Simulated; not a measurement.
Level of theory: DFT PBE, scalar-relativistic, plane waves, PAW. Several structures of Zr2TiN3 were relaxed, and the powder pattern of one of them was computed from 10° to 70° in 2θ (λ = 1.5406 Å; lines under 1 % are left out).

Cu Kα1 powder pattern (kinematic, no thermal factors).
| 2θ (°) | relative intensity |
| --- | --- |
| 10.95 | 10 |
| 22.01 | 4 |
| 33.18 | 10 |
| 33.27 | 20 |
| 33.65 | 6 |
| 35.04 | 1 |
| 37.25 | 100 |
| 40.17 | 2 |
| 43.69 | 1 |
| 47.70 | 27 |
| 52.13 | 3 |
| 59.27 | 21 |
| 62.09 | 21 |
| 64.02 | 2 |
| 69.64 | 1 |
| 69.69 | 15 |
| 69.86 | 4 |

Question: Which structure gives it?
A.

```cif
data_structure
_symmetry_space_group_name_H-M 'I4/mmm'
_symmetry_Int_Tables_number 139
_cell_length_a 3.1874
_cell_length_b 3.1874
_cell_length_c 13.4875
_cell_angle_alpha 90.000
_cell_angle_beta 90.000
_cell_angle_gamma 90.000
_cell_volume 137.03
loop_
_atom_site_label
_atom_site_type_symbol
_atom_site_symmetry_multiplicity
_atom_site_Wyckoff_symbol
_atom_site_fract_x
_atom_site_fract_y
_atom_site_fract_z
_atom_site_occupancy
Zr1 Zr 4 e 0.50000 0.50000 0.16094 1
Ti1 Ti 2 a 0.00000 0.00000 0.00000 1
N1 N 4 e 0.50000 0.50000 0.33592 1
N2 N 2 b 0.50000 0.50000 0.00000 1
```

B.

```cif
data_structure
_symmetry_space_group_name_H-M 'P6_3/mmc'
_symmetry_Int_Tables_number 194
_cell_length_a 3.1155
_cell_length_b 3.1155
_cell_length_c 16.1440
_cell_angle_alpha 90.000
_cell_angle_beta 90.000
_cell_angle_gamma 120.000
_cell_volume 135.70
loop_
_atom_site_label
_atom_site_type_symbol
_atom_site_symmetry_multiplicity
_atom_site_Wyckoff_symbol
_atom_site_fract_x
_atom_site_fract_y
_atom_site_fract_z
_atom_site_occupancy
Zr1 Zr 4 f 0.33333 0.66667 0.91376 1
Ti1 Ti 2 c 0.33333 0.66667 0.25000 1
N1 N 4 e 0.00000 0.00000 0.82804 1
N2 N 2 a 0.00000 0.00000 0.50000 1
```

C.

```cif
data_structure
_symmetry_space_group_name_H-M 'P-3m1'
_symmetry_Int_Tables_number 164
_cell_length_a 3.1783
_cell_length_b 3.1783
_cell_length_c 7.7482
_cell_angle_alpha 90.000
_cell_angle_beta 90.000
_cell_angle_gamma 120.000
_cell_volume 67.78
loop_
_atom_site_label
_atom_site_type_symbol
_atom_site_symmetry_multiplicity
_atom_site_Wyckoff_symbol
_atom_site_fract_x
_atom_site_fract_y
_atom_site_fract_z
_atom_site_occupancy
Zr1 Zr 2 d 0.66667 0.33333 0.82507 1
Ti1 Ti 1 b 0.00000 0.00000 0.50000 1
N1 N 2 d 0.33333 0.66667 0.65279 1
N2 N 1 a 0.00000 0.00000 0.00000 1
```

Answer: B. Its strongest line, at 2θ = 37.25°, has d = λ/(2 sin θ) = 2.412 Å and is the (1 0 3) reflection of the conventional P6_3/mmc cell with a = 3.115 Å, c = 16.144 Å. The others have their strongest lines at 34.5° (A); 40.2° (C).

The cells needn't be stable.
